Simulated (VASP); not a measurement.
Wanted: the native input for a VASP 6.6.1 run.

| Quantity | Value |
| --- | --- |
| Task | single point |
| Functional | PBE |
| Potentials or basis | VASP PAW PBE potentials, release 64 (Rh_pv, Mo_sv, N) |
| Cutoff | 520 eV |
| k mesh | 8 × 8 × 2, shifted |
| Occupations | fermi-dirac, width 0.1 eV |
| Spin | no spin polarisation |
| Dipole correction | no |
| Further INCAR settings | ALGO = Fast; EDIFF = 1e-06; NBANDS = 49 |

The structure of MoRhN2 lies in POSCAR:

```
MoRhN2
1.0
    2.7605360000     -0.1432390000     -0.0224790000
   -1.5043130000      2.4354740000     -0.0301280000
   -0.0814770000     -0.1731350000     10.6366390000
Rh Mo N
2 2 4
Direct
    0.0243310000      0.0053380000      0.0008970000
    0.9816420000      0.9914550000      0.5019690000
    0.3262070000      0.6612040000      0.7466610000
    0.6725260000      0.3479220000      0.2513020000
    0.3382590000      0.6567320000      0.1387580000
    0.6739930000      0.3385760000      0.6400290000
    0.3376170000      0.6783080000      0.3594810000
    0.6674050000      0.3319390000      0.8599800000
```

The cell was built by a generator and needn't be a form met in nature.

One way to write it, as run:

INCAR

```
PREC     = Accurate       # precision mode
ENCUT    = 520            # plane-wave cutoff, eV
EDIFF    = 1E-6           # SCF threshold, eV
ISMEAR   = -1             # smearing method
SIGMA    = 0.1            # smearing width, eV
LREAL    = F              # projectors in reciprocal space
LASPH    = T              # aspherical terms in the spheres
NELM     = 100            # most SCF steps
ALGO     = Fast           # electronic algorithm
ISIF     = 2              # what is computed and relaxed
LWAVE    = F              # write WAVECAR
LCHARG   = F              # write CHGCAR
GGA      = PE             # functional
NBANDS   = 49             # bands
```

KPOINTS

```
Automatic mesh
0
Gamma
  8 8 2
  0.5 0.5 0
```

Potentials or basis: VASP PAW PBE potentials, release 64 (Rh_pv, Mo_sv, N).

Command:

```console
$ cat potpaw_PBE.64/Rh_pv/POTCAR potpaw_PBE.64/Mo_sv/POTCAR potpaw_PBE.64/N/POTCAR > POTCAR
$ mpirun -np 1 vasp_std > vasp.out
```

It gave:

The pressure is 84.1 GPa, the largest force is 5.120 eV/Å and the band gap on the k mesh is none (metal or under the smearing width).

Caveat: the pressure on the cell as given is tens of GPa; forces of over 1 eV/Å show positions far from the minimum, so gaps and moduli don't describe the material at rest.

Wall time 4.5 min on 1 thread of Intel(R) Xeon(R) Platinum 8488C (Sapphire Rapids), on a shared host, peak memory 0.32 GiB.
